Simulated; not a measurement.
**SiC2N4: the band gap up the ladder of functionals**

An exercise on one series of results from a longer session: the logs are not shown, and one member is left open.

Code: an electronic-structure code. PAW datasets, plane waves. Simulation only: spin-unpolarised, and no claim that this is the phase found in nature.

## The structure to begin with

The cell was relaxed beforehand with r2SCAN.

It is monoclinic, Pm (No. 6); a = 6.803 Å, b = 2.582 Å, c = 6.809 Å, β = 118.8° in the conventional setting, 7.48 Å³ an atom. Around Si lie 4 N at 1.64–1.74 Å; around C lie 4 N at 1.41–1.51 Å; around C lie 4 N at 1.49–1.53 Å; around Si lie 4 N at 1.66–1.70 Å; around C lie 4 N at 1.47–1.55 Å.

As a file:

```cif
data_structure
_symmetry_space_group_name_H-M 'Pm'
_symmetry_Int_Tables_number 6
_cell_length_a 6.8028
_cell_length_b 2.5820
_cell_length_c 6.8089
_cell_angle_alpha 90.000
_cell_angle_beta 118.844
_cell_angle_gamma 90.000
_cell_volume 104.76
loop_
_atom_site_label
_atom_site_type_symbol
_atom_site_symmetry_multiplicity
_atom_site_Wyckoff_symbol
_atom_site_fract_x
_atom_site_fract_y
_atom_site_fract_z
_atom_site_occupancy
Si1 Si 1 b 0.77174 0.50000 0.16349 1
C1 C 1 a 0.56883 0.00000 0.75982 1
C2 C 1 a 0.19523 0.00000 0.41786 1
Si2 Si 1 b 0.82701 0.50000 0.60645 1
C3 C 1 b 0.40023 0.50000 0.22389 1
C4 C 1 a 0.24015 0.00000 0.83158 1
N1 N 1 b 0.64614 0.50000 0.32557 1
N2 N 1 a 0.33061 0.00000 0.67320 1
N3 N 1 b 0.05735 0.50000 0.35250 1
N4 N 1 a 0.69988 0.00000 0.99509 1
N5 N 1 a 0.31769 0.00000 0.28636 1
N6 N 1 b 0.62539 0.50000 0.68177 1
N7 N 1 a 0.00086 0.00000 0.70754 1
N8 N 1 b 0.31889 0.50000 0.97488 1
```

The first run:

Input file input.yaml:

```yaml
crystal:
  lattice:
    - [6.8024804133, 0.0, -0.0668724716]
    - [0.0, 2.5819945177, 0.0]
    - [-3.4592229265, 0.0, 5.9984139705]
  atoms:
    - { symbol: Si, position: [0.6082494856, 0.5, 0.8365066347] }
    - { symbol: C, position: [0.8090065075, 0.0, 0.2401751273] }
    - { symbol: C, position: [0.777370831, 0.0, 0.582144867] }
    - { symbol: Si, position: [0.2205547038, 0.5, 0.3935459175] }
    - { symbol: C, position: [0.1763458348, 0.5, 0.7761122327] }
    - { symbol: C, position: [0.4085747109, 0.0, 0.1684216496] }
    - { symbol: "N", position: [0.3205702942, 0.5, 0.6744264868] }
    - { symbol: "N", position: [0.6574116242, 0.0, 0.3268025219] }
    - { symbol: "N", position: [0.7048489406, 0.5, 0.6475037179] }
    - { symbol: "N", position: [0.704785119, 0.0, 1.004908241] }
    - { symbol: "N", position: [0.0313295487, 0.0, 0.7136395445] }
    - { symbol: "N", position: [0.9436286923, 0.5, 0.3182347622] }
    - { symbol: "N", position: [0.2933156047, 0.0, 0.2924595624] }
    - { symbol: "N", position: [0.3440081029, 0.5, 0.0251187345] }
kpoints:
  mp_grid: { grid: [4, 10, 4] }
  band_path:
    path:
      - [0.0, 0.0, 0.0]
      - [-6.110316508498e-36, -0.5, -3.246913654083e-18]
      - [-1.840832480487e-18, -0.5, -0.5]
      - [-1.840832480487e-18, -9.764677395118e-36, -0.5]
      - [0.0, 0.0, 0.0]
      - [-0.5, 2.70444519982e-20, -1.711814602487e-17]
      - [-0.5, -0.5, -1.711814602487e-17]
      - [-6.110316508498e-36, -0.5, -3.246913654083e-18]
      - [-0.5, -0.5, 0.5]
      - [-0.5, 2.70444519982e-20, 0.5]
      - [0.0, 0.0, 0.0]
    npoints: 10
hamiltonian:
  xc: pbe
scf:
  occupations: { method: fermi_dirac, width: 0.02 }
  n_extra_bands: 7
output:
  forces: true
  stress: true
  eigenvalues: true
  write_density: true
  write_potential: true
  elf: true
  volumetric_format: npy
```

Steps of the session up to this table: PBE band path; r2SCAN at the same geometry; HSE06; PBE0 at the same geometry.

One table of the session follows, with a row left open; its other results are not shown here.

```
 level  gap (eV)
   PBE      2.60
r2SCAN         ?
 HSE06      4.01
  PBE0      4.78
```

**Question.** Estimate the row for r2SCAN.

**Answer.** gap (eV): 3.05. In the column «gap (eV)» it lies between PBE (2.60) and HSE06 (4.01).

Meshes: PBE 4×10×4, r2SCAN 4×10×4, HSE06 4×6×4, PBE0 4×6×4

In words: The gap runs from 2.60 eV (PBE) to 4.78 eV (PBE0). PBE reaches 65 % of the HSE06 value, and r2SCAN 76 %. PBE0 lies 0.77 eV above HSE06, which differs from it by screening the long-range exchange.

Caveats from the session: Warnings in the runs' records: stress scf threshold loose, stress exchange threshold loose.

Wall-clock times with 14 atoms in the input: r2SCAN single point, 6.9 s; PBE band structure, 14 s; HSE06 single point, 2.7 min; PBE0 single point, 2.9 min. They ran on one NVIDIA H100 GPU, with 2 threads of AMD EPYC 7R13 (Zen 3). The times give a sense of scale, and aren't a controlled comparison. The hosts were shared with other jobs. The program was a development build.
